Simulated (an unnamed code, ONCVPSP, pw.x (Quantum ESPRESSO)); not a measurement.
Equation-of-state test of one ONCV potential (Ra)

ONCVPSP 4.0.1.1 (patched build) input, shortened (lines: element, Z, core and valence counts, functional; n l f; lmax; l rc ep ncon nbas qcut; lloc lpopt rc5 dvloc0; l nproj debl; icmod fcfact rcfact), PBEsol, scalar-relativistic:

```
  Ra 88.00   13    3  -116133      upf
    1    0    2.00
    2    0    2.00
    2    1    6.00
    3    0    2.00
    3    1    6.00
    3    2   10.00
    4    0    2.00
    4    1    6.00
    4    2   10.00
    4    3   14.00
    5    0    2.00
    5    1    6.00
    5    2   10.00
    6    0    2.00
    6    1    6.00
    7    0    2.00
    2
    0    2.85    0.00    4    9    5.00
    1    3.05    0.00    4    9    5.00
    2    2.85    0.23    3    7    3.10
    4    5    2.65    2.00
    0    2    3.50
    1    2    1.20
    2    2    2.00
    0    0.00    0.00
```

In the d channel the program set the typed energies aside and used 0.050, 2.050 Ha.

Crystal test: bcc Ra in pw.x 7.5, no spin, 9³ k-points, Fermi–Dirac smearing 0.01 Ry, cutoffs 35/140 Ry. The reference is all-electron LAPW (unnamed code) with the same functional, mesh and smearing; V0 and B0 come from Birch–Murnaghan fits to the pressures at five volumes. Errors are pseudo minus all-electron; Δ is the rms difference of the E(V) curves that follow from these fits, minima aligned, over ±6 % about the mean V0. Mesh and smearing are coarse, so the numbers serve the comparison and aren't converged zero-temperature values; the lattice is a test structure that the element need not adopt.

```tsv
V (Å³/atom)	P all-electron (GPa)	P pseudo (GPa)
64.820	0.02	0.13
66.526	-0.19	-0.09
68.232	-0.37	-0.29
69.938	-0.54	-0.47
71.644	-0.69	-0.62
```

All-electron: a0 = 5.065 Å (V0 = 64.97 Å³/atom), B0 = 8.3 GPa.

Pseudopotential: mean pressure error (GPa): +0.09; a0 (Å): 5.087; a0 error (%): +0.44; B0 error (%): +2.4; Δ (meV/atom): 1.6.

Q: At the middle volume, how do free energy and pressure move when the wave cutoff is lowered (ecutrho kept at four times it)?

A:

| cutoff (Ry) | shift of F (meV/atom) | shift of P (GPa) |
| --- | --- | --- |
| 16 | +55.8 | -0.91 |
| 21 | +1.0 | -0.03 |
| 28 | +0.0 | -0.00 |

The run at the middle volume (35 k-points, 7 iterations) took about 9.6 s on one core of a shared host (Neoverse-N1, 64 threads, 124 GiB, load 56).
